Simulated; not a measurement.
**Structures of AlOs3: which is lowest?**

Plane-wave DFT with scalar-relativistic PAW potentials, cutoff 420 eV, Γ-centred meshes chosen by cell and gap, Gaussian smearing with energies taken to zero width. Every cell was relaxed (cell and atoms) in a run of its own, within the symmetry of its start. Functional: PBE.

Relaxed structures (starts from databases or built by putting these elements on another compound's sites):
A. Pm-3m, 4 atoms in the computed cell, a = 3.861 Å; sites (symmetry × multiplicity) Al m-3m × 1, Os 4/mm.m × 3; start: built
B. Fm-3m, 4 atoms in the computed cell, a = 6.126 Å; sites (symmetry × multiplicity) Al m-3m × 4, Os -43m × 8 + m-3m × 4; start: built

Task: Rank them by energy. Could pressure change the order?

Result:
| structure | group | E − E(lowest) (meV/atom) | V (Å³/atom) | gap on mesh (eV) |
| --- | --- | --- | --- | --- |
| A | Pm-3m | 0.0 | 14.38 | 0.00 |
| B | Fm-3m | 10.4 | 14.37 | 0.00 |

A is lowest, 10 meV/atom under B. The two lowest differ in volume by under 3 %, too little for a first-order estimate of what pressure does to that pair (other pairs aren't weighed here); with rigid cells even 3 % in favour of the higher one would need about 4 GPa. Other structures may lie lower than all of these, and vibrations aren't counted.

Spin-orbit coupling is left out, which matters for the bands of heavy elements.

Of two timed runs behind this (PBE cell relaxation; inputs of 4 atoms), the shorter took 28 s of wall time and the longer 31 s, on one thread of Arm Neoverse V1 or Arm Neoverse V2. Launch command: `dft run input.yaml --threads 1 --pin off --max-ram 2560MiB --backend cpu --events-out ev --progress --plain --runs-dir out`. The hosts were shared, so the times are rough. The program was a development build.
